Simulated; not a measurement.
Input

```yaml
crystal:
  lattice:
    - [-1.6238091242, 1.3348179383, 1.1904055178]
    - [1.3348179383, -1.6238091242, 1.1904055178]
    - [3.0089586283, 3.0089586283, -1.7196934042]
  atoms:
    - { symbol: Mn, position: [0.958353868, 0.041646132, 0.0] }
    - { symbol: Mn, position: [0.791646132, 0.208353868, 0.5] }
hamiltonian:
  xc: pbe
  pseudopotentials:
    kind: paw
    paw:
      Mn: "pseudopotentials/Mn.paw"
basis:
  ecutwfc: 420
  fft_grid_basis: typed
kpoints:
  mp_grid: { grid: [18, 18, 9], shift: [0, 0, 0] }
magnetization:
  spin_polarized: false
scf:
  occupations: { method: fermi_dirac, width: 0.1 }
  lower_state_search: "off"
output:
  stress: true
```

Output

```
Engine: dft, x86_64-unknown-linux-gnu
Pseudopotentials: kind: paw
Pseudopotential: Mn, paw, valence charge 15, recommended cutoff 420 eV (normal) 
Functional definition: PBE
  parameter kappa = 0.804
  parameter beta = 0.06672455060314922
  exchange = pbe_x(kappa = kappa, mu = beta*pi^2/3)
  correlation = pbe_c(beta = beta)
Crystal: 2 atoms, lattice volume = 19.725 Å³
Basis set: ecut = 420 eV, 379 PW (Γ)
Bands: 19, of which v1, the nominal top of the filled ones, is band 15 counted from 1 (14 counted from 0)
Symmetry: 4 space group operations
Space group: C2/c (ITA 15), of the structure as read, at distance tolerance 2.7e-5 Å
k-points: 775 of 2916
Non-local potential: Mn, projectors of the file, l = 0: 3, l = 1: 2, l = 2: 3, l = 3: 1
PAW form: soft (Blöchl's): semilocal exchange-correlation on the pseudo side does not see the compensation charge
PAW one-centre angular grid: Mn, 590 points (default); XC on 64 Gauss nodes
Initial density: superposition of atomic densities (neutral atoms: chi_scale 0, normalization atom), corrected by the library's trained network
Initial wavefunctions: pseudopotential atomic-orbital guess
Functional: x = pbe(κ = 0.804, μ = 0.2195149727645171), c = pbe(β = 0.06672455060314922)
SCF iter   1: F=—  HF=-7797.477147 eV  |F-HF|=—  |Δ(HF+E_count)|=         —  Δρ=4.76e-3  dr2=1.81e-3  ethr=1.77e-3  ⟨swp⟩=3.6  Hψ=53488  notcnv=0
SCF iter   2: F=—  HF=-7797.477523 eV  |F-HF|=—  |Δ(HF+E_count)|=   3.76e-4  Δρ=2.84e-3  dr2=7.02e-4  ethr=6.03e-6  ⟨swp⟩=2.3  Hψ=29021  notcnv=0
SCF iter   3: F=—  HF=-7797.477741 eV  |F-HF|=—  |Δ(HF+E_count)|=   2.18e-4  Δρ=2.25e-4  dr2=4.21e-6  ethr=2.34e-6  ⟨swp⟩=2.0  Hψ=19851  notcnv=0
SCF iter   4: F=—  HF=-7797.477739 eV  |F-HF|=—  |Δ(HF+E_count)|=   2.21e-6  Δρ=1.71e-4  dr2=3.24e-6  ethr=1.40e-8  ⟨swp⟩=2.1  Hψ=26989  notcnv=0
iter 5 did not close the SCF: its close was put off for the readings that it lacked (scf_convergence_deferred on its scf_iter line)
SCF iter   5: F=-7797.477738 eV  HF=-7797.477738 eV  |F-HF|=4.00e-8  |Δ(HF+E_count)|=   8.12e-7  Δρ=3.30e-5  dr2=9.04e-8  ethr=1.08e-8  ⟨swp⟩=2.9  Hψ=27238  notcnv=0
SCF iter   6: F=-7797.477738 eV  HF=-7797.477738 eV  |F-HF|=9.11e-10  |Δ(HF+E_count)|=   2.49e-8  Δρ=3.66e-6  dr2=1.01e-9  ethr=3.01e-10  ⟨swp⟩=3.3  Hψ=65187  notcnv=0
SCF 1 converged in 6 iterations: F = -7797.477738 eV  dr2 = 1.01e-9
SCF converged after 6 iterations
Free energy (F): -7797.477738 eV
Harris-Foulkes:  -7797.477738 eV  (|F-HF|=9.11e-10)
Internal energy: -7797.393041 eV  (E = F + TS)
E sigma→0 (E₀):  -7797.435390 eV
Entropy (-TS):   -0.084697 eV (-42.349 meV/atom)
Fermi energy:    22.334540 eV
--- Per-component energies (eV) ---
  E_band       = -253.719505
  E_kinetic    = 623.229994
  E_local      = -2942.424525  (includes V_loc(G=0)·N_el)
  E_nonlocal   = 472.364653
  E_hartree    = 1238.942845
  E_xc         = -233.943480
  E_vxc        = -299.996792  (∫ρ·V_xc dr)
  E_paw        = -2592.190636  (= ΣΔE_a)
  E_vpaw       = -584.776882  (= ΣTr[D̂ρ^β])
  E_aug_tail   = -0.000021  (compensation charges beyond the density's cutoff)
  E_ewald      = -4363.371872
  E_smearing   = -0.084697  (= −TS)
  E_closure    = 0.000000  (closes the sum)
  Σ components = -7797.477738   (vs F -7797.477738, Δ=0.00e0)
--- Stress (GPa, compression-positive) ---
       28.029100       0.056360      -0.006539
        0.056360      28.029100      -0.006539
       -0.006540      -0.006540      27.971926
  P = ⅓ Tr σ = 28.0100 GPa (280.100 kbar)
```

Command:

```sh
dft run input.yaml --threads 1 --pin off --max-ram 3584MiB --backend cpu --events-out ev --progress --plain --runs-dir out
```

On 1 thread of Intel(R) Xeon(R) Platinum 8259CL CPU @ 2.50GHz (Skylake/Cascade Lake) (shared host) this took about 21 s of wall time and 21 s of CPU time.
